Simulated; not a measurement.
**Relaxing rhenium (beta-Sn type)**

Theory: DFT, revPBE, plane waves (420 eV) with PAW, scalar-relativistic. The PAW files were generated under PBE, with cores re-solved for the functional.

k-point mesh 13×13×9, Fermi-Dirac smearing 0.1 eV, no spin polarisation. Cell and atoms relax.

Starting structure:

```
Re
1.0
    -2.41861    2.41861    1.32056
     2.41861   -2.41861    1.32056
     2.41861    2.41861   -1.32056
Re
2
Direct
  0.00000 0.00000 0.00000
  0.75000 0.25000 0.50000
```

Task: What cell does the relaxation end in?

Result: P6_3/mmc with a = 2.783 Å, c = 4.493 Å (c/a = 1.614); 15.07 Å³ per atom against 15.45 at the start (-2.5 %).

The cell has left the beta-Sn structure type; it ends in P6_3/mmc.

Task: How much energy does the relaxation gain?

Result: 1126.0 meV per atom.

The k-point mesh keeps fewer symmetry operations than the starting structure has, so the cell can leave it.

Timing: the revPBE relaxation behind this (2 atoms in its input) took 2.3 min (wall time) on 2 threads of Arm Neoverse V2. The host was shared, and the program was a development build.
